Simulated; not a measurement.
Computed with an electronic-structure code, not measured. Plane-wave DFT: an element X is put into a periodic supercell of the crystal below and the atoms relax. X is one of the candidates, and is told by the neutral defect's formation energy over the elements (uncorrected), its moments where the run had spin, and its relaxed neighbours, eight at most.

```
cell
1.0
     3.8639    0.0000    0.0000
    -1.9320    3.3462    0.0000
     0.0000    0.0000    6.8297
Gd O Se
2 2 1
Direct
  0.3333 0.6667 0.2891
  0.6667 0.3333 0.7109
  0.3333 0.6667 0.6259
  0.6667 0.3333 0.3741
  0.0000 0.0000 0.0000
```

| quantity | value |
| --- | --- |
| host atoms in supercell | 20 |
| functional | PBEsol |
| wave cutoff | 420 eV |
| k mesh | 2, 2, 2 |
| k shift | 0, 0, 0 mesh steps |
| gaussian smearing | 0.02 eV |
| start displacement | 0.05 angstrom |
| electrons started on | no chosen atoms |
| candidate elements | Na, Mn, Br, Zr, Ba, Pb |
| found formation energy | 6.122 eV |
| found moment change of cell | 1 muB |
| found absolute moment of cell | 57.7 muB |
| found largest move from host sites | 0.336 angstrom |
| found added atom moment | 0 muB |

```csv
supercell vector,supercell times a (host cell vectors),supercell times b (host cell vectors),supercell times c (host cell vectors)
A,0,0,1
B,-2,-2,0
C,2,0,0
```

```csv
hubbard element,hubbard shell,hubbard u eff (eV)
Gd,f,6
```

```
change element  change kind  change place a (host cell vectors)  change place b (host cell vectors)  change place c (host cell vectors)
             X         on O                              1.3333                             -0.3333                              0.6259
```

```tsv
found neighbour element	found neighbour distance (angstrom)
Gd	2.621
Gd	2.621
Gd	2.621
Gd	2.689
O	2.874
O	2.874
O	2.874
```

**Question.** Which element is X?

**Answer.** Br.

Caveats: open f or d shells may hold a state above the lowest; one random start near the defect, so other minima are possible; the supercell is small.

Time and hardware: 5 timed runs behind this (inputs of 5 to 20 atoms) needed 6.9 s to 1.7 min of wall time each (median 14 s), on 8 threads of Arm Neoverse V2. Of these: PBEsol+U single point (20 atoms), 13 s; PBEsol+U cell relaxation (2 runs, 5 atoms), 14 to 22 s each; PBEsol+U relaxation (20 atoms), 1.7 min. Launch command: `dft run input.yaml --threads 8 --pin off --max-ram 14336MiB --backend cpu --events-out ev --progress --plain --runs-dir out`. The times give a sense of scale, and aren't a controlled comparison. The machines were shared with other jobs. The program was a development build.
